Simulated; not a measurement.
# Equation of state of tungsten, simple cubic

Theory: DFT, RPBE, plane waves (420 eV) with PAW, scalar-relativistic. The PAW files were generated under PBE, with cores re-solved for the functional.

The cell is scaled uniformly from the relaxed one, with fractional coordinates and shape fixed. Energies are extrapolated to zero smearing, pressures are those at the given smearing. Magnetic state: spin not included.

```csv
V (Å³/atom),E − E₀ (meV/atom),P (GPa)
16.378,200.0,33.47
17.122,79.0,19.62
17.867,16.2,8.46
18.611,0.2,-0.56
19.356,22.1,-7.87
20.100,74.5,-13.79
20.845,151.6,-18.59
```

Problem. Fit a third-order Birch-Murnaghan equation.

Solution. V₀ = 18.53 Å³/atom, B₀ = 207 GPa, B₀′ = 4.3.

Cost: 7 timed runs behind this (RPBE equation of state) took 0.47 to 0.68 s of wall time each (median 0.5 s), on 2 threads (processor not recorded). The program was a development build.
